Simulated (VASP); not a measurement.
# Settings for GaN: self-consistent run

GaN, P6_3mc (no. 186), 4 atoms in the cell. LDA, spin-orbit coupling; PAW potentials Ga_d, N (LDA set). VASP 6.6.1.

Wanted: levels at the zone centre within 0.003 eV.

What the run is for: levels.

Levels at the zone centre: counted from the valence top at that point.

POSCAR:
```
GaN
1.0
    3.1800000000      0.0000000000      0.0000000000
   -1.5900000000      2.7539607840      0.0000000000
    0.0000000000      0.0000000000      5.1660000000
Ga N
2 2
Direct
    0.6666666667      0.3333333333      0.5000000000
    0.3333333333      0.6666666667      0.0000000000
    0.6666666667      0.3333333333      0.8750000000
    0.3333333333      0.6666666667      0.3750000000
```

The series start from Plane-wave cutoff (eV): 520; k-point mesh: 8 × 8 × 5; Precision mode (PREC): Accurate; Bands in all (NBANDS): 60; Support grid and gradient cutoff: ADDGRID=False GGA_COMPAT=False. Each series keeps the choices made before it, and each single choice may use up half of a tolerance.

## Plane-wave cutoff (eV)

| Plane-wave cutoff (eV) | Levels at the zone centre, largest deviation (eV) | SCF iterations | Time (s) |
|---|---|---|---|
| 400 | 0.0101 | 18 | 76 |
| 460 | 0.0005 | 16 | 71 |
| 520 | 0.0008 | 17 | 91 |
| 600 | 0.0024 | 14 | 136 |
| 720 (reference) | 0.0000 | 16 | 177 |

Chosen: 720; the next looser run is off by more than half of the tolerance, so convergence isn't shown beyond this value.

## k-point mesh

| k-point mesh | Levels at the zone centre, largest deviation (eV) | SCF iterations |
|---|---|---|
| 3 × 3 × 2 | 0.0440 | 16 |
| 4 × 4 × 2 | 0.0114 | 16 |
| 4 × 4 × 3 | 0.0128 | 18 |
| 5 × 5 × 3 | 0.0035 | 22 |
| 7 × 7 × 4 | 0.0010 | 16 |
| 8 × 8 × 5 | 0.0013 | 16 |
| 10 × 10 × 6 | 0.0014 | 17 |
| 13 × 13 × 7 (reference) | 0.0000 | 14 |

Chosen: 7 × 7 × 4, the loosest value from which every tighter one stays within half of the tolerance.

## Precision mode (PREC)

| Precision mode (PREC) | Levels at the zone centre, largest deviation (eV) | SCF iterations | Time (s) |
|---|---|---|---|
| Low | 0.0001 | 16 | 60 |
| Normal | 0.0000 | 16 | 55 |
| Accurate (reference) | 0.0000 | 16 | 115 |

Chosen: Low.

## Bands in all (NBANDS)

| Bands in all (NBANDS) | Levels at the zone centre, largest deviation (eV) | SCF iterations | Time (s) |
|---|---|---|---|
| 38 | 0.0002 | 15 | 34 |
| 40 | 0.0001 | 15 | 43 |
| 44 | 0.0001 | 14 | 36 |
| 48 | 0.0005 | 15 | 45 |
| 60 | 0.0002 | 16 | 60 |
| 84 (reference) | 0.0000 | 16 | 76 |

Chosen: 38.

## Support grid and gradient cutoff

| Support grid and gradient cutoff | Levels at the zone centre, largest deviation (eV) | SCF iterations | Time (s) |
|---|---|---|---|
| ADDGRID=False GGA_COMPAT=False | 0.0000 | 15 | 34 |
| ADDGRID=True GGA_COMPAT=False | 0.0001 | 15 | 33 |
| ADDGRID=False GGA_COMPAT=True | 0.0000 | 15 | 44 |

Chosen: ADDGRID=False GGA_COMPAT=False; no other choice that stays within half of the tolerance saves 30 % of the time.

## All choices together

| Input | Levels at the zone centre, largest deviation (eV) | Time (s) |
|---|---|---|
| the program's defaults (naive) | 0.0082 | 6.4 |
| chosen settings | 0.0003 | 34 |
| reference settings throughout | 0.0000 | 816 |

The chosen settings stay within the tolerance of the reference run, but the reference itself isn't shown to be converged in: Plane-wave cutoff (eV).

Values of the reference run: Levels at the zone centre: -0.0056, -0.0056, 0, 0, 1.987, 1.987 eV from the valence top at Gamma.

## The input

INCAR:
```
GGA = CA
LSORBIT = True
MAGMOM = 0 0 0 0 0 0 0 0 0 0 0 0
LORBIT = 11
ISMEAR = 0
SIGMA = 0.03
LWAVE = False
LCHARG = False
ISIF = 2
PREC = Low
LASPH = True
LREAL = False
ALGO = Normal
EDIFF = 1E-6
NELM = 200
GGA_COMPAT = False
ENCUT = 720
EFERMI = MIDGAP
KPAR = 2
NBANDS = 38
ADDGRID = False
```

KPOINTS:
```
Automatic mesh
0
Gamma
  7 7 4
  0 0 0
```

Commands:
```
cat potpaw_LDA.64/Ga_d/POTCAR potpaw_LDA.64/N/POTCAR > POTCAR
mpirun -np 2 vasp_ncl > vasp.out
```

The chosen input took VASP 6.6.1 34 s on 2 cores (Intel Xeon 6975P-C (Granite Rapids)), a shared host.

## An input that fails: damping step far too long

The electronic loop stops at its limit of 61 steps.

Changes against the starting input:
```
- ALGO = Normal
- NELM = 200
+ ALGO = Damped
+ NELM = 61
+ TIME = 4.0
```
